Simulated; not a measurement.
Here is an unrelaxed guess for MoWS4.

```cif
data_structure
_symmetry_space_group_name_H-M 'P-6m2'
_symmetry_Int_Tables_number 187
_cell_length_a 3.3654
_cell_length_b 3.3654
_cell_length_c 13.2287
_cell_angle_alpha 90.000
_cell_angle_beta 90.000
_cell_angle_gamma 120.000
_cell_volume 129.75
loop_
_atom_site_label
_atom_site_type_symbol
_atom_site_symmetry_multiplicity
_atom_site_Wyckoff_symbol
_atom_site_fract_x
_atom_site_fract_y
_atom_site_fract_z
_atom_site_occupancy
Mo1 Mo 1 a 0.00000 0.00000 0.00000 1
W1 W 1 d 0.33333 0.66667 0.50000 1
S1 S 2 g 0.00000 0.00000 0.37000 1
S2 S 2 h 0.33333 0.66667 0.87000 1
```

Theory: DFT PBE, scalar-relativistic, plane waves, PAW. Settings: cutoff 420 eV, Γ-centred mesh 6×6×2 on the computed 6-atom cell, Gaussian smearing of 0.10 eV; collinear spin from starting moments 1.0 0.0 0.0 0.0 0.0 0.0 μB.

Energies over the elements count from the elements' standard structures at the same level, with no fitted energy shifts.

Task: How far from equilibrium is it?

Result: The pressure is -19.5 GPa (the mean over three directions, positive in compression), the largest force is 2.96 eV/Å, and the energy is −0.55 eV/atom against the elements. The shortest distance is 2.59 Å.

Task: Is it a good guess?

Result: A rough one: relaxing gains about 0.31 eV/atom in 17 ionic steps and ends at −0.863 eV/atom on the finer mesh. The symmetry stays P-6m2 (No. 187). The volume per atom stays near 21.7 Å³. The shortest distance goes from 2.59 Å (Mo–S and W–S) to 2.41 Å (Mo–S). The ratio c/a of the conventional cell changes by a factor of 1.18. Conventional cell: a = 3.187 Å, c = 14.792 Å. Mo is surrounded by 6 S at 2.41 Å; around W lie 6 S at 2.42 Å; S on its first site has 3 W at 2.42 Å; 1 more site not described.

The last run used a 12×12×2 mesh (in the run's order of axes) for its 6-atom cell and Gaussian smearing of 0.02 eV. Weakly bound directions are ill-defined at this level, which has no dispersion term. Spin–orbit coupling, which can matter for W, is left out. The reference form of S is held partly by dispersion forces, which this level lacks. The relaxation can't lower the symmetry of the start, and the grade says only how near the guess is to its own end. Symmetry constrained the relaxation, so the result can be a saddle point.

Wall times with 6 atoms in the input, where recorded: PBE single point, 8.6 s; PBE cell relaxation (2 runs), 55 to 62 s each. They ran on one thread of Intel Xeon 6975P-C (Granite Rapids). Launch command: `dft run input.yaml --threads 1 --pin off --max-ram 2560MiB --backend cpu --events-out ev --progress --plain --runs-dir out`. The times give a sense of scale, and aren't a controlled comparison. The hosts were shared with other jobs. The program was a development build.
